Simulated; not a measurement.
Crystal: ZnO.

```
CELL_PARAMETERS angstrom
1.43323 -3.52708 0.00000
1.43323 3.52708 0.00000
0.00000 0.00000 2.83849
ATOMIC_POSITIONS crystal
Zn 0.00000 0.00000 0.00000
O 0.50000 0.50000 0.50000
```

The cell was built by a generator and needn't be a form met in nature.

```yaml
Program: an electronic-structure code
Task: single point
Functional: PBE
Potentials_or_basis: built-in PAW
Cutoff: "420 eV (not typed: the program's choice for these potentials)"
k_mesh: 10 × 10 × 9
Occupations: fermi-dirac, width 0.05 eV
Spin: no spin polarisation
```

On this cell: pressure 0.0 GPa; largest force under 0.003 eV/Å; band gap on the k mesh none (metal or under the smearing width).

The same run follows on a disturbed copy (atoms moved at random, drawn with an rms of 0.05 Å):

```
CELL_PARAMETERS angstrom
1.43323 -3.52708 0.00000
1.43323 3.52708 0.00000
0.00000 0.00000 2.83849
ATOMIC_POSITIONS crystal
Zn 0.00982 0.01891 0.99407
O 0.49656 0.49905 0.50747
```

Task: What does the disturbed cell give?

Result: The energy (extrapolated to zero smearing) moves by +7.2 meV/atom; pressure 0.4 GPa; largest force 0.468 eV/Å; band gap on the k mesh none (metal or under the smearing width).

Forces on the atoms (eV/Å):
```
Zn  -0.369 -0.034  0.286
O    0.369  0.034 -0.286
```

Stress tensor (GPa, compression positive):
```
 0.55 -0.04 -0.63
-0.04  0.03  0.04
-0.63  0.04  0.63
```

Timing: of two timed runs behind this (PBE single point; inputs of 2 atoms), the shorter needed 2.2 s of wall time and the longer 8.9 s, on one thread of Intel Xeon at 2.3 GHz. Launch command: `dft run input.yaml --threads 1 --pin off --max-ram 3584MiB --backend cpu --events-out ev --progress --plain --runs-dir out`. The hosts were shared with other jobs. The program was a development build.
